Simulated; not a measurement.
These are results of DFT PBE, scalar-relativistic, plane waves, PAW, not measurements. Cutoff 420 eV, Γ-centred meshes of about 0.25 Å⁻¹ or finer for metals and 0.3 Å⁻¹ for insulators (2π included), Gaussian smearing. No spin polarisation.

Temperature and zero-point effects are left out.

Two relaxed structures of Sb2S5:

A.

```
Sb S
1.0
     4.61785   -4.73319    0.00000
     4.61785    4.73319    0.00000
    -1.58487    0.00000    3.75039
Sb S
2 5
Direct
  0.23952 0.23952 0.58435
  0.76048 0.76048 0.41565
  0.00000 0.00000 0.00000
  0.80317 0.43060 0.67177
  0.56940 0.19683 0.32823
  0.19683 0.56940 0.32823
  0.43060 0.80317 0.67177
```

B.

```
Sb S
1.0
     6.61243   -1.78612    0.00000
     6.61243    1.78612    0.00000
    -6.56211    0.00000    9.90103
Sb S
2 5
Cartesian
  3.5119 0.0000 2.0358
  3.1509 0.0000 7.8653
  4.8251 0.0000 4.1583
  1.8377 0.0000 5.7428
  -3.2811 0.0000 4.9505
  -4.7767 0.0000 8.9738
  11.4394 0.0000 0.9272
```

Question: Which is lower in energy, and by how much?

Answer: B is lower, by 42 meV/atom. A has space group C2/m (No. 12), 23.4 Å³/atom and no gap on its mesh; B has space group C2/m (No. 12), 33.4 Å³/atom and a gap of 1.69 eV. A holds S–S pairs (shortest 2.07 Å); in B the shortest S–S distance is 2.46 Å, near bonding range too. In A, Sb has 3 S at 2.54–2.65 Å; around S on a site of symmetry 2/m lie 2 Sb at 2.54 Å; S on a site of symmetry 1 is surrounded by 1 S at 2.07 Å and 1 Sb at 2.65 Å. In B, around Sb lie 3 S at 2.48–2.50 Å; around S on a site of symmetry m lie 2 S at 2.46 Å and 1 Sb at 2.50 Å; S on a site of symmetry 2/m is surrounded by 4 S at 2.46 Å; 1 more site not described. Both come from trial cells of a structure search.

No dispersion correction is applied, so the spacing and binding between layers, chains or molecules are poorly described (C2/m at 23.4 Å³/atom, C2/m at 33.4 Å³/atom), and this can change margins and order among such cells. Spin–orbit coupling, which can matter for Sb, is left out. Kohn–Sham gaps at this level usually fall short of measured ones. The missing spin–orbit coupling can work the other way here. The zero gap of C2/m at 23.4 Å³/atom may come from the functional, which often closes small gaps, or the cell may be a true semimetal. With atoms moved at random, B went lower on a coarse mesh, which no converged run confirmed. Other cells relaxed within their symmetry can be saddle points.

Despite the formula, neither structure needs pentavalent antimony. A can be counted as trivalent Sb with one sulfide and two disulfide ions per formula unit, its 2.07 Å pairs being ordinary S–S single bonds. In B, two sulfides and an S₃ unit carrying two negative charges would give the same valence. This fits the known tendency of "antimony pentasulfide" to hold Sb(III) and excess sulfur.

The 2.46 Å contacts in B are much too long for normal single bonds. Four equal ones around one sulfur suggest electron-rich multicentre bonding, held even by symmetry; alternation into short and long contacts, giving distinct trisulfide units, would probably lower the energy. B's lower energy may reflect its shorter Sb–S bonds and more room for the Sb lone pair, but missing dispersion attraction, which would probably favour the denser A, is an equally possible cause. The ordering therefore doesn't establish B as the ground state, and neither structure has been tested against decomposition into Sb2S3 and sulfur.

Of two of the runs behind this (PBE cell relaxation; inputs of 7 atoms), the shorter needed 70 s of wall time and the longer 6.1 min, on one thread of Intel Xeon Platinum 8259CL (Skylake/Cascade Lake). Launch command: `dft run input.yaml --threads 1 --pin off --max-ram 2560MiB --backend cpu --events-out ev --progress --plain --runs-dir out`. The hosts were shared with other jobs. The program was a development build.
